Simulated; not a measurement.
# EuCl2, fluorite type: two electronic states of one cell

An SCF can end in more than one state. Here EuCl2, fluorite type, a known structure type filled with other elements, at an estimated volume, is run from each state found earlier: which lies lowest, and what else changes?

All numbers below are computed with an electronic-structure code (DFT, LDA, plane waves, PAW).

### Step 1. The system as given

Symmetry: Fm-3m, No. 225, cubic system. The conventional cell has a = 6.827 Å, b = 6.827 Å, c = 6.827 Å, α = 90.00°, β = 90.00°, γ = 90.00°. Eu (site symmetry m-3m) has 8 Cl at 2.96 Å as nearest neighbours. Around Cl (site symmetry -43m) lie 4 Eu at 2.96 Å.

The coordinates stand in the input below.

The states: A, Eu1 up, Eu2 down (collinear spin); B, Eu1 up, Eu2 up (collinear spin). Each run reads its own saved solution as saved_state.

### Step 2. Run from state A

Contents of input.yaml:

```yaml
crystal:
  lattice:
    - [3.41333602, 3.41333602, 0.0]
    - [-3.41333602, 3.41333602, 0.0]
    - [0.0, 0.0, 6.82667204]
  atoms:
    - { symbol: Eu, position: [0.0, 0.0, 0.0], spin: 7.0 }
    - { symbol: Eu, position: [0.5, 0.5, 0.5], spin: -7.0 }
    - { symbol: Cl, position: [0.5, 0.0, 0.25] }
    - { symbol: Cl, position: [0.0, 0.5, 0.75] }
    - { symbol: Cl, position: [0.5, 0.0, 0.75] }
    - { symbol: Cl, position: [0.0, 0.5, 0.25] }
kpoints:
  mp_grid: { grid: [4, 4, 3], shift: [0.0, 0.0, 0.5] }
magnetization:
  spin_polarized: true
scf:
  occupations: { method: gaussian, width: 0.0246 }
  lower_state_search: "off"
  max_iter: 200
hamiltonian:
  pseudopotentials: { kind: paw }
  xc: lda
basis:
  ecutwfc: 420
  fft_grid_basis: typed
output:
  forces: true
  stress: true
  eigenvalues: true
  bader: true
  populations: true
  elf: true
  write_potential: true
  volumetric_format: npy
  dos:
    e_range: [-12, 8]
    de: 0.05
    projected: { site_lists: { Cl: [Cl], Eu: [Eu] } }
checkpoint:
  read: saved_state
```

### Step 4. Run from state B

Edit input.yaml of step 2 so:

```diff
@@ -7,3 +7,3 @@
     - { symbol: Eu, position: [0.0, 0.0, 0.0], spin: 7.0 }
-    - { symbol: Eu, position: [0.5, 0.5, 0.5], spin: -7.0 }
+    - { symbol: Eu, position: [0.5, 0.5, 0.5], spin: 7.0 }
     - { symbol: Cl, position: [0.5, 0.0, 0.25] }
@@ -14,2 +14,10 @@
   mp_grid: { grid: [4, 4, 3], shift: [0.0, 0.0, 0.5] }
+  band_path:
+    path:
+      - [0.75, 0.0, 0.0]
+      - [0.0, 0.0, 0.0]
+      - [0.5, 0.0, 0.5]
+      - [0.75, 0.25, 0.0]
+      - [0.5, 0.5, 0.0]
+    npoints: 13
 magnetization:
```

(Steps that only read results are left out.)

**Question.** What will these runs give? Wanted: for each run, free energy; largest site moment; size of the net moment; gap; pressure; largest force.

As calculated:

| state | free energy (meV/atom) | largest site moment (μB) | size of the net moment (μB/cell) | gap (eV) | pressure (GPa) | largest force (eV/Å) | SCF cycles |
| --- | --- | --- | --- | --- | --- | --- | --- |
| A | 0.8 | 6.84 | 0.00 | 0.94 | -2.1 | 0.00 | 7 |
| B | 0.0 | 6.85 | 14.00 | 0.82 | -2.1 | 0.00 | 7 |

What this shows: States B and A are level within 1 meV per atom.

Caveats: an open f shell without a U or exact exchange, whose levels then sit too near the Fermi level.

These are semilocal Kohn-Sham gaps, which aren't the measured quantity. Such gaps usually fall short of the measured ones.

Time and hardware: of two timed runs behind this (inputs of 6 atoms), the shorter took 45 s of wall time and the longer 57 s, on one thread (processor not recorded). The program was a development build.
